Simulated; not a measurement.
## Magnetic orders of a CoH₄ cell

These are results of an electronic-structure code, DFT PBE, scalar-relativistic, plane waves, PAW, not measurements. Cutoff 420 eV, Γ-centred meshes of about 0.25 Å⁻¹ or finer for metals and 0.3 Å⁻¹ for insulators (2π included), Gaussian smearing. Collinear spin where magnetic atoms keep a moment.

The cell below was relaxed from parallel moments. Cell and atoms were then relaxed again from each of the other starts listed; signs follow the order of the atoms, and wave vectors are in units of this cell's reciprocal vectors.

```
Co H
1.0
     2.49952    0.00000    0.00000
    -1.24976    2.16465    0.00000
     0.00000    0.00000    8.28359
Co H
1 4
Direct
  0.66667 0.33333 0.22972
  0.33333 0.66667 0.12099
  0.00000 0.00000 0.33843
  0.33333 0.66667 0.67782
  0.33333 0.66667 0.76748
```

A. cell doubled with wave vector (0, ½, 0), moments reversed in the second half
B. no spin polarisation
C. parallel moments
D. cell doubled with wave vector (0, 0, ½), moments reversed in the second half

Problem. Rank the orders by energy.

Solution. D (opposed moments up to 0.7 μB) is level with C within the noise.

```csv
start,ends with,ΔE (meV/atom),largest site moment (μB),net moment (μB/atom),V (Å³/atom),gap on mesh (eV),group
D,opposed,0,0.70,0.00,8.96,0.00,P3m1
C,ferromagnetic,0,0.70,0.15,8.96,0.00,P3m1
A,no moments,3,0.00,0.00,8.83,0.00,P3m1
B,no moments,3,0.00,0.00,8.83,0.00,P3m1
```

Only these collinear orders were computed, and a start whose moments die out ends in the non-magnetic state.

The k mesh leaves some 4 meV/atom of noise in the energy of each metallic cell. No dispersion correction is applied, so the spacing and binding between layers, chains or molecules are poorly described.

Run times: 4 of the runs behind this (PBE cell relaxation; inputs of 5 to 10 atoms) took 23 s to 3.9 min of wall time each, on one thread of Intel Xeon Platinum 8259CL (Skylake/Cascade Lake). Launch command: `dft run input.yaml --threads 1 --pin off --max-ram 2560MiB --backend cpu --events-out ev --progress --plain --runs-dir out`. The hosts were shared, and the program was a development build.
